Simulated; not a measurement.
**Sr (Im-3m): point defect (interstitial) in a supercell**

Computed with the Python package of the program. Level of theory: DFT PBEsol, plane waves, norm-conserving potentials.

## 1. Starting point

It takes space group Im-3m (No. 229, cubic). Conventional cell: a = 4.870 Å, b = 4.870 Å, c = 4.870 Å, α = 90.00°, β = 90.00°, γ = 90.00°. Sr (site symmetry m-3m) is surrounded by 8 Sr at 4.22 Å.

The script holds or builds the structure itself.

## 2. Script

Input file run_defect.py:

```python
import dft as az
import numpy as np
from pymatgen.core import Lattice, Structure
from pymatgen.io.ase import AseAtomsAdaptor

XC = 'PBEsol'
KMESH = (2, 2, 2)
SMEARING = 'Fermi-Dirac'
MIXING_BETA = 0.6
MAX_ITERATIONS = 100


def main() -> None:
    pmg_structure = Structure(
        Lattice([(-2.435, 2.435, 2.435), (2.435, -2.435, 2.435), (2.435, 2.435, -2.435)]),
        ['Sr'],
        [
            (0.0, 0.0, 0.0),
        ],
    )
    structure = az.Crystal.from_ase(AseAtomsAdaptor.get_atoms(pmg_structure))
    host = structure.supercell(3, 2, 2)
    defective = host.interstitial('H', at=(0.25, 0.5, 0.75))

    def settled(structure):
        return (
            structure.calculation()
            .functional(XC)
            .pseudopotentials('nc')
            .kpoints(mesh=KMESH, shift=0.5)
            .occupations(SMEARING, width=10 * az.meV)
            .mixing('broyden', ndim=12, beta=MIXING_BETA)
            .scf(max_iterations=MAX_ITERATIONS, self_checks='low')
            .band_table()
        )


    perfect = settled(host).run(threads=1).report
    setup = settled(defective).forces()
    outcome = setup.run(threads=1)
    r = outcome.report

    n_host, n_defect = len(perfect['lattice']['sites']), len(r['lattice']['sites'])
    print(f'perfect cell: {n_host} atoms, F = {perfect["free_energy_ev"]:.4f} eV')
    print(f'defect cell:  {n_defect} atoms, F = {r["free_energy_ev"]:.4f} eV')
    print(f'difference {r["free_energy_ev"] - perfect["free_energy_ev"]:.4f} eV (no chemical potentials)')

    pull = np.linalg.norm(r['forces_ev_ang'], axis=1)
    for atom in np.argsort(-pull)[:5]:
        print(f'force on {outcome.lattice.sites[atom].symbol}{atom}: {pull[atom]:.3f} eV/A')


if __name__ == '__main__':
    main()
```

## 3. What the engine is handed

The engine receives this input (first run):

```yaml
crystal:
  lattice:
    - [-2.435, 2.435, 2.435]
    - [2.435, -2.435, 2.435]
    - [2.435, 2.435, -2.435]
  atoms:
    - { symbol: Sr, position: [0.0, 0.0, 0.0] }
  supercell: [3, 2, 2]
kpoints:
  mp_grid:
    grid: [2, 2, 2]
    shift: [0.5, 0.5, 0.5]
hamiltonian:
  xc: pbesol
  pseudopotentials:
    kind: nc
scf:
  max_iter: 100
  self_checks: low
  mixing:
    algorithm: broyden
    beta: 0.6
    ndim: 12
  occupations:
    method: fermi_dirac
    width: 0.01
output:
  eigenvalues: true
```

## 4. Launch

Launch:

```console
python run_defect.py
```

What time and memory should one allow on 1 thread of Arm Neoverse N1, shared host?

About 3 min, with a peak of 1.9 GiB.
